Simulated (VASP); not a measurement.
Runs of VASP 6.6.1 on CuPt. Symmetry: P4/nmm, No. 129, tetragonal system. The conventional cell has a = 2.773 Å, b = 2.773 Å, c = 7.196 Å, α = 90.00°, β = 90.00°, γ = 90.00°. Cu (site symmetry 4mm) has 8 Cu at 2.52 to 2.77 Å and 4 Pt at 2.65 Å as nearest neighbours. Pt (site symmetry 4mm) is surrounded by 4 Cu at 2.65 Å and 8 Pt at 2.77 to 2.84 Å. The cell was built by a generator and needn't be a form met in nature.

```tsv
level	gap on the mesh (eV)	pressure (GPa)	relaxed volume (Å³/atom)
PW91	none	0.0	(a)
PBEsol	none	0.0	13.24
PBE	none	0.0	13.85
AM05	none	0.0	13.17
rev-vdW-DF2	none	0.0	(b)
```

Alike in all rows: task relaxation of cell and atoms; potentials or basis VASP PAW PBE potentials, release 64 (Cu, Pt); no spin polarisation; cell relaxed; k mesh 7 × 7 × 3; cutoff (eV) 600; smearing fermi-dirac 0.05 eV.

Estimate the missing entries.

(a) 13.94; (b) 13.60.

Caveats: the PAW data sets were made with another functional, which shifts forces and pressure a little (some runs).

A k mesh can miss the band edges, and the runs leave out spin-orbit coupling on Pt.

A gap of «none» marks a metal or a gap under the smearing width.

Wall-clock times with 4 atoms in the input: PBE cell relaxation, 2.8 min; PW91 cell relaxation, 2.9 min; PBEsol cell relaxation, 4.9 min; AM05 cell relaxation, 6.5 min; rev-vdW-DF2 cell relaxation, 16 min. They ran on one MPI rank of AMD EPYC 9R45 (Zen 5). Each time covers all that its run computed. The hosts were shared, so the times are rough.
